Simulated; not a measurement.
Method: DFT PBE, scalar-relativistic, plane waves, PAW. All cells share a 420 eV cutoff and Γ-centred k meshes spaced about 0.3 Å⁻¹ or finer (0.25 for metals, 2π included). No spin polarisation.

Temperature and zero-point effects are left out.

Compare these two cells of Mo2W3, each relaxed at this level.

A.

```yaml
crystal:
  lattice:
    - [2.24465, 1.29595, 4.58078]
    - [-2.24465, 1.29595, 4.58078]
    - [0.00000, -2.59190, 4.58078]
  atoms:
    - { symbol: Mo, position: [0.60003, 0.60003, 0.60003] }
    - { symbol: Mo, position: [0.39997, 0.39997, 0.39997] }
    - { symbol: W, position: [0.20016, 0.20016, 0.20016] }
    - { symbol: W, position: [0.00000, 0.00000, 0.00000] }
    - { symbol: W, position: [0.79984, 0.79984, 0.79984] }
```

B.

```yaml
crystal:
  lattice:
    - [0.00000, 2.24284, 11.23336]
    - [1.58693, 0.00000, 11.23336]
    - [1.58693, 2.24284, 0.00000]
  atoms:
    - { symbol: Mo, position: [0.40016, 0.40016, 0.59984] }
    - { symbol: Mo, position: [0.59984, 0.59984, 0.40016] }
    - { symbol: W, position: [0.80014, 0.80014, 0.19986] }
    - { symbol: W, position: [0.00000, 0.00000, 0.00000] }
    - { symbol: W, position: [0.19986, 0.19986, 0.80014] }
```

Question: Which placement of the atoms is lower in energy, and by how much?

Answer: They are level within the accuracy (under 1 meV/atom apart). The two share one framework of sites and differ in which element sits where. A has Mo and W ordered on bcc sites, space group R-3m (No. 166), 16.0 Å³/atom and no gap on its mesh; B has Mo and W ordered on bcc sites, space group Fmmm (No. 69), 16.0 Å³/atom and no gap. Counting all near atoms (those within 1.25 times the shortest distance at each site; a plus sign parts nearer from farther groups), A and B both have Mo 8+6, W 8+6. In A, around Mo lie 7 W at 2.75 Å, 1 Mo at 2.75 Å, 3 Mo at 3.17 Å and 3 W at 3.18 Å; W on a site of symmetry 3m has 4 Mo at 2.75 Å, 4 W at 2.75 Å, 3 W at 3.17 Å and 3 Mo at 3.18 Å; W on a site of symmetry -3m has 6 Mo at 2.75 Å, 2 W at 2.75 Å and 6 W at 3.17 Å. In B, Mo is surrounded by 4 Mo at 2.75 Å, 4 W at 2.75 Å, 4 W at 3.17 Å and 2 Mo at 3.17 Å; W on a site of symmetry mm2 is surrounded by 6 W at 2.75–2.76 Å, 2 Mo at 2.75 Å, 4 W at 3.17–3.18 Å and 2 Mo at 3.17 Å; W on a site of symmetry mmm is surrounded by 4 W at 2.75 Å, 4 Mo at 2.75 Å, 4 Mo at 3.17 Å and 2 W at 3.17 Å. Both come from trial cells of a structure search.

The k mesh leaves some 4 meV/atom of noise in the energy of each metallic cell. These runs have no spin–orbit coupling, which can matter for W. Trial moments fell under 0.15 μB along the way in R-3m and Fmmm; another start might hold them. Cells relaxed within their symmetry can be saddle points.

Wall times with 5 atoms in the input, where recorded: PBE single point (2 runs), 40 to 51 s each; PBE cell relaxation (2 runs), 4.4 to 9.2 min each. They ran on one thread of Intel Xeon at 2.5 GHz (Skylake/Cascade Lake). Launch command: `dft run input.yaml --threads 1 --pin off --max-ram 2560MiB --backend cpu --events-out ev --progress --plain --runs-dir out`. Each time covers all that its run computed. The hosts were shared, and the program was a development build.
